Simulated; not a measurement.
PbI2 in the CdI2-type structure, relaxed with r2SCAN+rVV10. The symmetry is P-3m1 (No. 164, trigonal); a = 4.564 Å, c = 7.048 Å in the conventional setting, 42.38 Å³ an atom. Pb is surrounded by 6 I at 3.24 Å; I is surrounded by 3 Pb at 3.24 Å.

The axes x, y and z are those of this cell:
```
CELL_PARAMETERS angstrom
4.56408 0.00000 0.00000
-2.28204 3.95261 0.00000
0.00000 0.00000 7.04751
ATOMIC_POSITIONS crystal
Pb 0.00000 0.00000 0.00000
I 0.33333 0.66667 0.26671
I 0.66667 0.33333 0.73329
```

Unstrained: PBE gives a direct gap of 2.231 eV at A. r2SCAN gives a direct gap of 2.626 eV at A. HSE06 gives a direct gap of 2.934 eV at A. Meshes: PBE 6×6×4, r2SCAN 6×6×4, HSE06 6×6×4. Strains are changes of length per length, and xy shears are angles. After each strain the atoms were relaxed again with r2SCAN+rVV10 within the symmetry that the strain leaves, so tilts or polar shifts that break it weren't tested; points keep the names that they have in the unstrained zone. No spin polarisation and no zero-point or thermal motion.

(1) Estimate what isotropic +1.0 % on every length does to the gap.

(2) Estimate what isotropic +3.0 % on every length does to the gap.

(3) Apply uniaxial -1.0 % along x, other directions held. How far does the gap move, against the unstrained cell?

(4) Apply uniaxial +4.0 % along z, other directions held. How far does the gap move, against the unstrained cell?

(5) Estimate what xy shear, engineering strain (angle) -5.0 % does to the gap.

Answers

(1) PBE: the gap goes from 2.231 to 2.280 eV (+0.049 eV). r2SCAN: the gap goes from 2.626 to 2.673 eV (+0.047 eV).

(2) PBE: the gap goes from 2.231 to 2.283 eV (+0.052 eV); it turns from direct (A) to indirect (H → A). r2SCAN: the gap goes from 2.626 to 2.670 eV (+0.044 eV); it turns from direct (A) to indirect (H → A).

(3) PBE: the gap goes from 2.231 to 2.220 eV (-0.011 eV). r2SCAN: the gap goes from 2.626 to 2.617 eV (-0.009 eV).

(4) PBE: the gap goes from 2.231 to 2.361 eV (+0.130 eV). r2SCAN: the gap goes from 2.626 to 2.762 eV (+0.136 eV).

(5) PBE: the gap goes from 2.231 to 2.193 eV (-0.038 eV). r2SCAN: the gap goes from 2.626 to 2.580 eV (-0.046 eV).

Spin-orbit coupling is left out; in compounds of Pb, Bi, Tl or Hg it can lower a gap by up to about 1 eV, split its edges or invert the bands.

Wall-clock times with 3 atoms in the input: PBE single point (6 runs), 6.1 to 16 s each; r2SCAN single point (6 runs), 13 to 39 s each; HSE06 single point, 7.6 min. They ran on 2 threads of Arm Neoverse N1. Launch command: `dft run input.yaml --threads 2 --pin off --max-ram 2211MiB --backend cpu --events-out ev --progress --plain --runs-dir out`. This isn't a like-for-like benchmark. The hosts were shared, so the times are rough. The program was a development build.
